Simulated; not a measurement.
An input (plane waves, PAW) for YTe, relaxed from a PbO-type start to space group Pm-3m (read at 0.02 Å) that has something wrong with it:

```yaml
crystal:
  lattice:
    - [5.3514736518, 0.0, 0.0]
    - [0.0, 5.3514736518, 0.0]
    - [0.0, 0.0, 3.7838840442]
  atoms:
    - { symbol: "Y", position: [0.5, 0.0, 0.5] }
    - { symbol: "Y", position: [0.0, 0.5, 0.5] }
    - { symbol: Te, position: [0.0, 0.0, 0.0] }
    - { symbol: Te, position: [0.5, 0.5, 0.0] }
basis:
  ecutwfc: 420
  ecutrho_ratio: 4
kpoints:
  mp_grid: { grid: [6, 6, 10] }
hamiltonian:
  xc: gga
scf:
  occupations: { method: gaussian, width: 0.05 }
  max_iter: 50
output:
  forces: true
  stress: true
```

Launched as:
```sh
dft run input.yaml --threads 2 --pin off --max-ram 2662MiB --backend cpu --events-out ev --progress --plain --runs-dir out
```

Q: What is wrong with it?

A: An unknown functional. Against the sound input: hamiltonian.xc: "pbe" → "gga" (the cap on iterations is only a precaution).

What the program printed:

```
Error: YAML parse error: error: line 17 column 7: hamiltonian.xc: unknown variant `gga`, expected one of `lda`, `lda-pw`, `pw92`, `pbe`, `pbesol`, `rpbe`, `revpbe`, `blyp`, `pbe0`, `revpbe0`, `b3lyp`, `b3lyp5`, `hse06`, `wpbeh`, `hiss`, `lc_wpbe`, `cam_b3lyp`, `hf`, `r2scan`, `r2scanh`, `r2scan0`, `r2scan50`
  --> <input>:17:7
   |
```

The input was refused before any iteration. Cost: 0.02 s on 2 threads of Arm Neoverse V2, on a shared host, peak memory 0.021 GiB. The run before the change (PBE, 420 eV, 6×6×10 mesh) gave:

| run | P (GPa) | gap on the mesh (eV) | cell moment (μB) | largest force component (eV/Å) |
| --- | --- | --- | --- | --- |
| sound | 0.0 | metal | – | 0.000 |

This is a trial structure; measured cells of the compound in the Crystallography Open Database are in space group Fm-3m (rock salt).
